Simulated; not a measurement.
## Nb started on a Ca site in rocksalt CaO, 64 atoms, charge +2

All numbers come from an electronic-structure code (PAW, plane waves, no spin–orbit coupling) at the single k point (¼, ¼, ¼) without its symmetry partners. The atoms were relaxed with PBEsol in a fixed cell; other functionals are single points on those atoms unless said otherwise. The valence top and gap of the host come from its small cell on a dense mesh, with the band extrema sought between the mesh points, lined up by the mean potential, PBEsol gap 3.54 eV, HSE06 gap 5.31 eV. The charge correction uses an assumed dielectric constant of 11.9.

Cell: a = 9.535 Å, b = 9.535 Å, c = 9.535 Å, α = 90.00°, β = 90.00°, γ = 90.00°.

Nearest atoms after relaxation, from the placed atom (for vacancies from the middle of the vacant sites): O at 2.03 Å, O at 2.03 Å, O at 2.17 Å, O at 2.17 Å, O at 2.17 Å, O at 2.17 Å, Ca at 3.37 Å, Ca at 3.37 Å.

Chemical potentials μ are those of reference phases of the elements at zero temperature by the same functional (the usual solids, diamond for C, grey Sn, and the molecules H2, N2, O2, F2, Cl2, Br2 and S8).

```
functional  E(defect) − E(host) − Σ nμ + q·E_VBM (eV)  monopole (eV)  alignment (eV)  formation energy at E_F = VBM (eV)  moment (μB)             wall time, shared host
    PBEsol                                      -2.58           0.72            0.33                               -1.53          1.0  12 s on NVIDIA GB200 (relaxation)
     HSE06                                      -5.09           0.72            0.33                               -4.04          1.0               24 s on NVIDIA GB200
```

How does the monopole term follow by hand for this cubic cell?

q²·α·e²/(4πε₀)/(2εL) with the Madelung constant α = 2.837 and e²/4πε₀ = 14.40 eV·Å: 4 × 2.837 × 14.40 / (2 × 11.9 × 9.535) = 0.72 eV.

HSE06 one-electron levels near the gap (the ten most localised at most), from the host's valence top, not corrected for the charge's images:

```
level (eV)  spin  filling  atoms sharing it  element of the atom with most weight
     -0.20    up     1.00              25.7                                spread
     -0.20  down     1.00              26.3                                spread
     -0.19    up     1.00              26.2                                spread
     -0.19  down     1.00              26.3                                spread
      2.76    up     1.00               2.5                                    Nb
      4.86    up     0.00               3.3                                    Nb
      4.86    up     0.00               3.3                                    Nb
      5.17  down     0.00               4.3                                    Nb
      5.17  down     0.00               4.3                                    Nb
      5.41  down     0.00               7.2                                    Nb
```

All elements are taken at their own reference at once; growth conditions shift these energies, within the limits that competing phases set.

One k point and a cell of this size can leave errors of several tenths of an eV in such numbers.
